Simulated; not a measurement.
Crystal: CuTe.

```
Cu Te
1.0
     3.47530    0.00000    0.00000
     0.00000    3.47530    0.00000
     0.00000    0.00000    6.95061
Cu Te
2 2
Cartesian
  0.0000 0.0000 0.0000
  0.0000 0.0000 3.4753
  1.7377 1.7377 1.7377
  1.7377 1.7377 5.2130
```

The cell comes from a database or a generator and needn't be the stable form of this composition.

The cell isn't the ideal one: the cell as VASP's run set it.

Base run:

```yaml
Program: unnamed code
Functional: PBE
Potentials_or_basis: all-electron LAPW, scalar-relativistic
Cutoff: 186 eV (chosen from the basis error)
Basis_error_allowed: 0.002 eV/atom
k_mesh: 6 × 6 × 3
Occupations: gaussian, width 0.05 eV
Spin: collinear spin, ferrimagnetic start
Starting_moments: "[0.6, -0.3, 0.0, 0.0] μB"
Hubbard_terms: Cu d U = 8 eV
```

Its results: band gap on the k mesh none (metal or under the smearing width); pressure 1.0 GPa; net moment 0.00 μB per cell.

**Question.** The run is repeated on the same cell with these changes: hubbard terms from Cu d U = 8 eV to Cu d U = 5 eV. What comes out?

**Answer.** Band gap on the k mesh none (metal or under the smearing width); pressure 0.0 GPa; net moment 0.00 μB per cell.

Caveats: the k mesh is thin for a metal, which can move the energy by tens of meV per atom; U is the effective U less J, on atomic orbitals that reach past the spheres; the U is typed as a test and isn't derived for this compound; the starting moments weren't kept.

Run times: of two timed runs behind this (PBE+U single point; inputs of 4 atoms), the shorter took 27 s of wall time and the longer 28 s, on 2 threads of Arm Neoverse V2. Launch command: `dft run input.yaml --threads 2 --pin off --max-ram 6144MiB --backend cpu --events-out ev --progress --plain --runs-dir out`. The hosts were shared with other jobs. The unnamed code was a development build.
